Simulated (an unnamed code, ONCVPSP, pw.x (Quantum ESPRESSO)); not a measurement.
## W (Z = 74): does the ONCV potential hold in the solid?

ONCVPSP 4.0.1.1 (patched build) input, shortened (lines: element, Z, core and valence counts, functional; n l f; lmax; l rc ep ncon nbas qcut; lloc lpopt rc5 dvloc0; l nproj debl; icmod fcfact rcfact), PBEsol, scalar-relativistic:

```
  W 74.00   10    4  -116133      upf
    1    0    2.00
    2    0    2.00
    2    1    6.00
    3    0    2.00
    3    1    6.00
    3    2   10.00
    4    0    2.00
    4    1    6.00
    4    2   10.00
    4    3   14.00
    5    0    2.00
    5    1    6.00
    5    2    4.00
    6    0    2.00
    2
    0    1.80    0.00    4    7    8.30
    1    1.80    0.00    3    6    9.70
    2    2.35    0.00    4    9    6.90
    4    5    1.70    1.00
    0    2    3.10
    1    2    2.70
    2    3    1.80
    1    0.88    0.00
```

Crystal test: bcc W in pw.x 7.5, no spin, 15³ k-points, Fermi–Dirac smearing 0.01 Ry, cutoffs 65/260 Ry. The reference is all-electron LAPW (unnamed code) with the same functional, mesh and smearing; V0 and B0 come from Birch–Murnaghan fits to the pressures at five volumes. Errors are pseudo minus all-electron; Δ is the rms difference of the E(V) curves that follow from these fits, minima aligned, over ±6 % about the mean V0. Mesh and smearing are coarse, so the numbers serve the comparison and aren't converged zero-temperature values; the lattice is a test structure that the element need not adopt.

All-electron: a0 = 3.155 Å (V0 = 15.70 Å³/atom), B0 = 321.1 GPa.

**Question.** How far does the potential miss the all-electron equation of state?

**Answer.** mean pressure error (GPa): -3.36; a0 (Å): 3.144; a0 error (%): -0.35; B0 error (%): +1.0; Δ (meV/atom): 11.5.

| V (Å³/atom) | P all-electron (GPa) | P pseudo (GPa) |
| --- | --- | --- |
| 14.903 | 18.56 | 14.64 |
| 15.295 | 8.81 | 5.23 |
| 15.687 | 0.22 | -3.12 |
| 16.079 | -7.35 | -10.43 |
| 16.471 | -14.00 | -16.87 |

**Question.** At the middle volume, how do free energy and pressure move when the wave cutoff is lowered (ecutrho kept at four times it)?

**Answer.**

```csv
cutoff (Ry),shift of F (meV/atom),shift of P (GPa)
29,+1423.0,+32.38
39,+593.3,-25.38
52,+45.7,-3.03
```

Input at the middle volume:

```
&control
  calculation='scf', prefix='x', pseudo_dir='./', outdir='./tmp', tstress=.true., disk_io='none'
/
&system
  ibrav=0, nat=1, ntyp=1, ecutwfc=65, ecutrho=260, nbnd=15,
  occupations='smearing', smearing='fd', degauss=0.01
/
&electrons
  conv_thr=1e-09, mixing_beta=0.4, electron_maxstep=70
/
ATOMIC_SPECIES
W 1.0 W.UPF
CELL_PARAMETERS angstrom
  -1.57698163 1.57698163 1.57698163
  1.57698163 -1.57698163 1.57698163
  1.57698163 1.57698163 -1.57698163
ATOMIC_POSITIONS crystal
W 0.0000 0.0000 0.0000
K_POINTS automatic
15 15 15 0 0 0
```

```bash
pw.x < W.scf.in > W.scf.out
```

Lines of the output:

```
Message from routine setup:
     using ibrav=0 with symmetry is DISCOURAGED, use correct ibrav instead
     lattice parameter (alat)  =       5.1616  a.u.
     unit-cell volume          =     105.8611 (a.u.)^3
     number of electrons       =        14.00
     number of Kohn-Sham states=           15
     kinetic-energy cutoff     =      65.0000  Ry
     charge density cutoff     =     260.0000  Ry
     scf convergence threshold =      1.0E-09
     Exchange-correlation= PBESOL
     number of k points=   120  Fermi-Dirac smearing, width (Ry)=  0.0100
     iteration #  1     ecut=    65.00 Ry     beta= 0.40
     total energy              =    -189.60322880 Ry
     estimated scf accuracy    <       0.03888333 Ry
     iteration #  2     ecut=    65.00 Ry     beta= 0.40
     total energy              =    -189.60348200 Ry
     estimated scf accuracy    <       0.00605532 Ry
     iteration #  3     ecut=    65.00 Ry     beta= 0.40
     total energy              =    -189.60419392 Ry
     estimated scf accuracy    <       0.00035694 Ry
     iteration #  4     ecut=    65.00 Ry     beta= 0.40
     total energy              =    -189.60420923 Ry
     estimated scf accuracy    <       0.00000574 Ry
     iteration #  5     ecut=    65.00 Ry     beta= 0.40
     total energy              =    -189.60421063 Ry
     estimated scf accuracy    <       0.00000015 Ry
     iteration #  6     ecut=    65.00 Ry     beta= 0.40
     total energy              =    -189.60421065 Ry
     estimated scf accuracy    <          2.2E-09 Ry
     iteration #  7     ecut=    65.00 Ry     beta= 0.40
     total energy              =    -189.60421065 Ry
     estimated scf accuracy    <          1.5E-09 Ry
     iteration #  8     ecut=    65.00 Ry     beta= 0.40
     the Fermi energy is    22.5397 ev
!    total energy              =    -189.60421065 Ry
     estimated scf accuracy    <          4.1E-12 Ry
     smearing contrib. (-TS)   =      -0.00221002 Ry
     The total energy is F=E-TS. E is the sum of the following terms:
     one-electron contribution =     -13.64211054 Ry
     hartree contribution      =      15.99276072 Ry
     xc contribution           =     -72.27570704 Ry
     ewald contribution        =    -119.67694377 Ry
     convergence has been achieved in   8 iterations
          total   stress  (Ry/bohr**3)                   (kbar)     P=      -31.18
     Message from routine punch:
     Nothing written, as per user request (disk_io='none')
```

The run at the middle volume (120 k-points, 8 iterations) took about 19 s on one core of a shared host (Neoverse-V2, 96 threads, 742 GiB, load 37).
